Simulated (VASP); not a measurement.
# BeSe (P6_3/mmc) in VASP: notebook, part 2 of 2

VASP 6.6.1.

## 3. Relaxation of cell and atoms, PBE

This run uses another cell than the first one, of 12.47 Å³/atom, 0.534 times its volume.

The input, INCAR:

```
SYSTEM = BeSe
  PREC = Accurate
  ENCUT = 600
  EDIFF = 1E-6
  ISMEAR = -1
  SIGMA = 0.02
  LREAL = .FALSE.
  LASPH = .TRUE.
  NELM = 100
  ALGO = Normal
  ISIF = 3
  LWAVE = .FALSE.
  LCHARG = .FALSE.
  GGA = PE
  IBRION = 2
  NSW = 80
  EDIFFG = -0.005
```

The input, KPOINTS:

```
regular mesh
0
G
  12 12 6
  0 0 0
```

The input, POSCAR:

```
BeSe
1.0
    3.5852332465      0.0000000000      0.0000000000
   -1.7926166233      3.1049030700      0.0000000000
    0.0000000000      0.0000000000      4.4813034000
Be Se
2 2
Direct
    0.3333333333      0.6666666667      0.2500000000
    0.6666666667      0.3333333333      0.7500000000
    0.6666666667      0.3333333333      0.2500000000
    0.3333333333      0.6666666667      0.7500000000
```

Potentials or basis: VASP PAW PBE potentials, release 64 (Be, Se).

Run with:

```sh
> cat potpaw_PBE.64/Be/POTCAR potpaw_PBE.64/Se/POTCAR > POTCAR
> mpirun -np 1 vasp_std > vasp.out
```

OUTCAR:

```text
SYSTEM = BeSe
   PREC = Accurate
   ENCUT = 600
   EDIFF = 1E-6
   ISMEAR = -1
   LREAL = .FALSE.
   LASPH = .TRUE.
   NELM = 100
   ISIF = 3
   GGA = PE
   IBRION = 2
   NSW = 80
   EDIFFG = -0.005

 ion  position               nearest neighbor table
   1  0.333  0.667  0.250-   3 2.07   3 2.07   3 2.07   4 2.24   4 2.24
   2  0.667  0.333  0.750-   4 2.07   4 2.07   4 2.07   3 2.24   3 2.24
   3  0.667  0.333  0.250-   1 2.07   1 2.07   1 2.07   2 2.24   2 2.24
   4  0.333  0.667  0.750-   2 2.07   2 2.07   2 2.07   1 2.24   1 2.24

  LATTYP: Found a hexagonal cell.
 ALAT       =     3.5852332465
 C/A-ratio  =     1.2499335725

  Lattice vectors:

 A1 = (   3.5852332465,   0.0000000000,   0.0000000000)
 A2 = (  -1.7926166233,   3.1049030700,   0.0000000000)
 A3 = (   0.0000000000,   0.0000000000,   4.4813034000)

Analysis of symmetry for initial positions (statically):
=====================================================================
 Subroutine PRICEL returns:
 Original cell was already a primitive cell.

 Routine SETGRP: Setting up the symmetry group for a
 hexagonal supercell.

 Subroutine GETGRP returns: Found 24 space group operations
 (whereof 12 operations were pure point group operations)
 out of a pool of 24 trial point group operations.

The static configuration has the point symmetry D_3d.
 The point group associated with its full space group is D_6h.

Analysis of symmetry for dynamics (positions and initial velocities):
[... 161 lines left out ...]
  ext. energy  EPLUGINS =         0.00000000
  ---------------------------------------------------
  free energy    TOTEN  =       -13.84784164 eV

  energy without entropy =      -13.84779242  energy(sigma->0) =      -13.84781703

 E-fermi :   8.0728     XC(G=0): -10.7581

 val. band max:        8.0030248904   @ k =   0.3333   0.3333   0.5000
 cond. band min:       8.1375830292   @ k =   0.5000   0.0000   0.0000
 fundamental gap:      0.1345581388
 Fermi energy:         8.0728419029
[... 827 lines left out ...]
      1      -9.5789      2.00000
      2      -8.6746      2.00000
      3      -1.5700      2.00000
      4      -0.6391      2.00000
      5      -0.0251      2.00000
      6       0.4396      2.00000
      7       1.6208      2.00000
      8       3.3737      2.00000
      9       6.4794      0.00000
     10       7.5665      0.00000
     11       8.5725      0.00000
     12      10.6064      0.00000

 [... further k-points ...]

[... ionic steps 4 to 16 ...]

--------------------------------------- Ionic step       17  -------------------------------------------

 number of electron      15.9999987 magnetization

------------------------ aborting loop because EDIFF is reached ----------------------------------------
[... 71 lines left out ...]
--------------------------------------- Ionic step       19  -------------------------------------------

 number of electron      15.9999985 magnetization

 Free energy of the ion-electron system (eV)
  ---------------------------------------------------
  ext. energy  EPLUGINS =         0.00000000
  ---------------------------------------------------
  free energy    TOTEN  =       -16.85245018 eV

  energy without entropy =      -16.85245018  energy(sigma->0) =      -16.85245018

 E-fermi :   1.2587     XC(G=0):  -8.1368

 val. band max:        0.8376413502   @ k =   0.2500   0.2500   0.0000
 cond. band min:       4.2729531981   @ k =   0.5000   0.0000   0.3333
 fundamental gap:      3.4353118479
 Fermi energy:         1.2587287402
[... 391 lines left out ...]
  FREE ENERGIE OF THE ION-ELECTRON SYSTEM (eV)
  ---------------------------------------------------
  free  energy   TOTEN  =       -16.8524501801 eV

  energy  without entropy=      -16.8524501801  energy(sigma->0) =      -16.85245018

 reached required accuracy - stopping structural energy minimisation
```

CONTCAR:

```text
BeSe
   1.00000000000000
     3.6810467017430502    0.0000000000004291   -0.0000000000000000
    -1.8405233509224894    3.1878799562650859    0.0000000000000000
     0.0000000000000000   -0.0000000000000000    7.6079396272612145
  Be              Se
     2     2
Direct
     0.3333333332999970    0.6666666667000030    0.2500000000000000
     0.6666666667000030    0.3333333332999970    0.7500000000000000
     0.6666666667000030    0.3333333332999970    0.2500000000000000
     0.3333333332999970    0.6666666667000030    0.7500000000000000

  0.00000000E+00  0.00000000E+00  0.00000000E+00
  0.00000000E+00  0.00000000E+00  0.00000000E+00
  0.00000000E+00  0.00000000E+00  0.00000000E+00
  0.00000000E+00  0.00000000E+00  0.00000000E+00
```

It took 5.7 min on 1 thread of Intel Xeon 6975P-C (Granite Rapids), shared host; peak memory 0.21 GiB.

Results:

| Item | Value |
| --- | --- |
| Free energy | -16.8525 eV |
| Relaxed volume | 22.32 Å³/atom |
| Relaxed cell | a = 3.681 Å, b = 3.681 Å, c = 7.608 Å, α = 90.00°, β = 90.00°, γ = 120.00° |
| Space group after relaxing (to 0.05 Å) | P6_3/mmc (No. 194) |
| Energy gained by relaxing | 751.2 meV/atom |
| Ionic steps | 19 |
| Pressure after relaxing | 0.0 GPa |
| Band gap on the k mesh | 3.44 eV, indirect (least direct gap 3.65 eV) |

Step by step:
```tsv
step	energy change (eV)	largest force (eV/Å)	pressure (GPa)	volume (Å³)
1	0.0000	0.0000	48.02	49.88
2	-2.1936	0.0000	-8.55	81.82
3	-2.4857	0.0000	-0.46	70.16
4	-2.4867	0.0000	-1.44	71.15
5	-2.4870	0.0000	-0.98	70.68
6	-2.6234	0.0000	0.25	69.97
7	-2.7023	0.0000	8.07	67.34
8	-2.7409	0.0000	4.46	68.39
9	-2.8371	0.0000	2.26	71.66
10	-2.9328	0.0000	-0.45	78.07
11	-2.9589	0.0000	-2.77	91.08
12	-2.9987	0.0000	-0.86	93.11
13	-2.9996	0.0000	-0.55	93.38
14	-2.9996	0.0000	-0.51	93.42
15	-3.0015	0.0000	-0.38	92.52
16	-3.0036	0.0000	-0.14	91.08
17	-3.0039	0.0000	0.36	88.23
18	-3.0045	0.0000	0.12	89.54
19	-3.0046	0.0000	-0.01	89.28
```

Final structure:
```cif
data_structure
_symmetry_space_group_name_H-M 'P 1'
_symmetry_Int_Tables_number 1
_cell_length_a 3.6810
_cell_length_b 3.6810
_cell_length_c 7.6079
_cell_angle_alpha 90.000
_cell_angle_beta 90.000
_cell_angle_gamma 120.000
_cell_volume 89.28
loop_
_atom_site_label
_atom_site_type_symbol
_atom_site_fract_x
_atom_site_fract_y
_atom_site_fract_z
_atom_site_occupancy
Be1 Be 0.33333 0.66667 0.25000 1
Be2 Be 0.66667 0.33333 0.75000 1
Se1 Se 0.66667 0.33333 0.25000 1
Se2 Se 0.33333 0.66667 0.75000 1
```

Levels at points of the mesh, in eV from the valence-band top:
```tsv
k point	band 4	band 5	band 6	band 7	band 8	band 9	band 10	band 11	band 12
(0.00, 0.00, 0.00)	-0.81	-0.79	-0.79	-0.64	-0.64	3.76	4.79	5.75	5.75
(0.50, 0.00, 0.00)	-4.57	-2.20	-1.99	-1.12	-0.11	3.62	4.20	4.55	4.92
(0.00, 0.00, 0.50)	-2.21	-0.71	-0.71	-0.71	-0.71	4.75	4.75	5.90	5.90
(0.50, 0.00, 0.50)	-4.67	-2.10	-2.10	-0.50	-0.50	3.65	3.65	4.46	4.46
```

Caveat: the volume moved by over 15 % at a fixed basis, so the end points are rough; this functional lacks dispersion, which binds the layers, so the pressure and a relaxed spacing across them are unreliable, and here the layers came unbound.

## 4. Single point, r2SCAN

This run uses another cell than the first one, of 21.58 Å³/atom, 0.924 times its volume.

The input, POSCAR:

```
BeSe
1.0
    3.6677634803      0.0000000000      0.0000000000
   -1.8338817401      3.1763763490      0.0000000000
    0.0000000000      0.0000000000      7.4082891470
Be Se
2 2
Direct
    0.3333333333      0.6666666667      0.2500000000
    0.6666666667      0.3333333333      0.7500000000
    0.6666666667      0.3333333333      0.2500000000
    0.3333333333      0.6666666667      0.7500000000
```

The input, INCAR.step1:

```
SYSTEM = BeSe
PREC = Accurate
ENCUT = 520
ISMEAR = -1
SIGMA = 0.02
LREAL = .FALSE.
LASPH = .TRUE.
NELM = 100
NBANDS = 16
GGA = PE
ALGO = Normal
EDIFF = 1E-4
LWAVE = .TRUE.
LCHARG = .FALSE.
```

The input, INCAR.step2:

```
SYSTEM = BeSe
PREC = Accurate
ENCUT = 520
EDIFF = 1E-6
ISMEAR = -1
SIGMA = 0.02
LREAL = .FALSE.
LASPH = .TRUE.
NELM = 100
ALGO = Normal
ISIF = 2
LWAVE = .FALSE.
LCHARG = .FALSE.
METAGGA = R2SCAN
LMIXTAU = .TRUE.
NBANDS = 16
ISTART = 1
```

The input, KPOINTS:

```
Automatic mesh
0
G
  12 12 4
  0 0 0
```

Run with:

```sh
> cat potpaw_PBE.64/Be/POTCAR potpaw_PBE.64/Se/POTCAR > POTCAR
> cp INCAR.step1 INCAR
> mpirun -np 1 vasp_std > vasp.out
> cp INCAR.step2 INCAR
> mpirun -np 1 vasp_std > vasp.out
```

Wall time 2.3 min (1 thread of Intel Xeon 6975P-C (Granite Rapids), shared host); peak memory 0.25 GiB.

It converged, with:

```
Free energy            : -40.2253 eV
Pressure               : 0.0 GPa
Band gap on the k mesh : 3.93 eV, indirect (least direct gap 4.13 eV)
```

Levels at points of the mesh, in eV from the valence-band top:
```
           k point  band 6  band 7  band 8  band 9  band 10  band 11
(0.00, 0.00, 0.00)   -0.69   -0.64   -0.64    4.49     5.53     6.28
(0.50, 0.00, 0.00)   -2.05   -1.25   -0.14    4.17     4.69     5.20
(0.00, 0.00, 0.50)   -0.74   -0.74   -0.74    5.58     5.58     6.46
(0.50, 0.00, 0.50)   -2.18   -0.54   -0.54    4.14     4.14     5.03
```

Caveat: the PAW data sets were made with another functional, which shifts forces and pressure a little. r2SCAN opens gaps a little over a GGA but as a rule still falls short of measured ones.

## 5. Overview

| task | level | cell | k mesh | cutoff (eV) | gap on the mesh (eV) | pressure (GPa) |
| --- | --- | --- | --- | --- | --- | --- |
| single point | PBE | P6_3/mmc, 23.35 Å³/atom | 12 × 12 × 6 | 520 | 3.56 | 0.1 |
| relaxation of cell and atoms | PBE | relaxed | 12 × 12 × 6 | 600 | 3.44 | 0.0 |
| single point | r2SCAN | P6_3/mmc, 21.58 Å³/atom | 12 × 12 × 4 | 520 | 3.93 | 0.0 |

Alike in all rows: potentials or basis VASP PAW PBE potentials, release 64 (Be, Se); no spin polarisation; smearing fermi-dirac 0.02 eV.

Caveats: this functional lacks dispersion, which binds the layers, so the pressure and a relaxed spacing across them are unreliable (some runs); the volume moved by over 15 % at a fixed basis, so the end points are rough (some runs); this functional lacks dispersion, which binds the layers, so the pressure and a relaxed spacing across them are unreliable, and here the layers came unbound (some runs); the PAW data sets were made with another functional, which shifts forces and pressure a little (some runs).

Total energies depend on the potentials used, so only differences within one code and one set of settings carry meaning.
